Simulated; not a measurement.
**Energy ranking of Sc2GaAs3 structures**

These are results of an electronic-structure code, DFT PBE, scalar-relativistic, plane waves, PAW, not measurements. Settings: cutoff 420 eV, Γ-centred meshes spaced at most about 0.3 Å⁻¹, and about 0.25 Å⁻¹ or finer for metals (2π included), Gaussian smearing. No spin polarisation.

Energies over the elements count from the elements' standard structures at the same level, with no fitted energy shifts.

Temperature and zero-point effects are left out. Larger cells and other orderings weren't all tried, so the list isn't exhaustive. The k mesh leaves some 4 meV/atom of noise in the energy of each metallic cell. No dispersion correction is applied, so the spacing and binding between layers, chains or molecules are poorly described (P4mm), and this can change margins and order among such cells. The reference form of As is held partly by dispersion forces, which this level lacks.

Invented guesses were relaxed alike, and ends that match in structure were merged. ΔE counts from the first row. Coordination counts As atoms around Ga and Sc (those within 1.25 times the shortest such distance or 1.15 times the sum of covalent radii, 1.27 where that leaves under three; a plus sign parts nearer from farther groups; a slash parts the counts of unlike sites). The ends were matched against large subsets of the Crystallography Open Database and the Materials Project, so a missing match doesn't prove that a structure is unreported.

| # | reached from | type and space group | atoms | Å³/atom | coordination | ΔE (meV/atom) | gap on mesh (eV) | in databases |
| --- | --- | --- | --- | --- | --- | --- | --- | --- |
| 1 | a cell proposed by chemical analogy | I4/mmm (No. 139) | 6 | 20.8 | Sc 6, Ga 6 | 0 | 0.00 | no match |
| 2 | a cell proposed by chemical analogy | P-3m1 (No. 164) | 6 | 20.4 | Sc 6, Ga 6 | 43 | 0.00 | no match |
| 3 | a cell proposed by chemical analogy | Immm (No. 71) | 6 | 20.7 | Sc 6, Ga 6 | 62 | 0.00 | no match |
| 4 | a cell proposed by chemical analogy | C2/m (No. 12) | 12 | 20.7 | Sc 6, Ga 6 | 79 | 0.00 | no match |
| 5 | MnAl2Cr3 type (P4mm) | P4mm (No. 99) | 6 | 24.1 | Sc 5/6, Ga 5 | 93 | 0.00 | no match |
| 6 | Ti2AlSi3 type (Amm2) | Amm2 (No. 38) | 6 | 18.8 | Sc 6+2/8, Ga 4+2 | 93 | 0.00 | no match |

The lowest: Space group I4/mmm (No. 139), tetragonal, a = 3.821 Å, c = 17.062 Å. Around Sc lie 6 As at 2.70–2.88 Å; Ga is surrounded by 4 As at 2.70 Å and 2 As at 2.87 Å; As on a site of symmetry 4mm is surrounded by 5 Sc at 2.70–2.79 Å and 1 Ga at 2.87 Å; around As on a site of symmetry 4/mmm lie 4 Ga at 2.70 Å and 2 Sc at 2.88 Å. Its energy over the elements is −0.85 eV/atom. Whether it is stable depends on the other phases of the system, which aren't compared here. An observed structure of this formula, if there is one, may be missing.

```
Sc Ga As
1.0
    -1.91073    1.91073    8.53076
     1.91073   -1.91073    8.53076
     1.91073    1.91073   -8.53076
Sc Ga As
2 1 3
Direct
  0.66856 0.66856 0.00000
  0.33144 0.33144 0.00000
  0.00000 0.00000 0.00000
  0.83189 0.83189 0.00000
  0.16811 0.16811 0.00000
  0.50000 0.50000 0.00000
```

The second: Space group P-3m1 (No. 164), trigonal, a = 3.839 Å, c = 9.613 Å. Around Sc lie 6 As at 2.73–2.78 Å; around Ga lie 6 As at 2.70 Å; As on a site of symmetry -3m is surrounded by 6 Sc at 2.73 Å; As on a site of symmetry 3m is surrounded by 3 Ga at 2.70 Å and 3 Sc at 2.78 Å. Counting As atoms around Ga and Sc, the first and the second both have Sc 6, Ga 6. Cells relaxed within their symmetry can be saddle points. Some candidate types were left out of the draw beforehand, so a known form may be missing.
